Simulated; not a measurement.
SiGe: can entropy hold this alloy together?

Level of theory: DFT PBE, scalar-relativistic, plane waves, PAW.

Plane waves to 420 eV, a k mesh through Γ of 5×5×5 on the computed 16-atom cell and Gaussian smearing (0.02 eV); no spin polarisation.

Cells of 16 atoms on a diamond lattice, 8 Si, 8 Ge, each occupation relaxed without symmetry on a coarser mesh and computed once more. α is the first-shell Warren–Cowley parameter of unlike pairs (negative: unlike neighbours in excess, 0: random). ΔH counts from the elements in their standard crystals.

```tsv
cell	α	ΔH (meV/atom)	V (Å³/atom)	rms shift from sites (Å)
1	0.00	21	21.96	0.04
2	-0.62	24	21.94	0.02
3	0.25	23	21.96	0.03
```

Q: Weigh the mixing energy against the ideal entropy.

A: Ideal mixing gives S = −k_B Σ x ln x = 0.693 k_B per atom (5.8 J/(mol K)), worth 60 meV/atom at 1000 K. The cell nearest to random, 1, has ΔH = 21 meV/atom. Against the pure elements it breaks even at T = ΔH/S = 350 K; above that the solution beats the pure elements, but parting into two partly mixed solutions pays up to a higher temperature (2ΔH/k_B, 1.4 times as high, for a regular binary solution at equal shares), and compounds may beat both. ΔH includes the cost of putting the elements on this lattice where they prefer another, and what the coarser relaxation leaves, which can only raise it; vibrational entropy is left out. An error of 8 meV/atom in ΔH, as mesh and relaxation can leave, moves such a temperature by 130 K.

Q: Does the alloy prefer like or unlike neighbours?

A: Across α from -0.62 to 0.25 the energy spans 3 meV/atom, a slope of -2 meV/atom per unit of α. That is within the noise of mesh and relaxation (about 8 meV/atom), so these cells show no preference.

The final mesh leaves forces up to 0.07 eV/Å and stresses up to 0.9 GPa.

Cost: 6 runs of about 24 core-minutes in all (earlier runs that led there not counted), on Arm Neoverse V1 (shared hosts).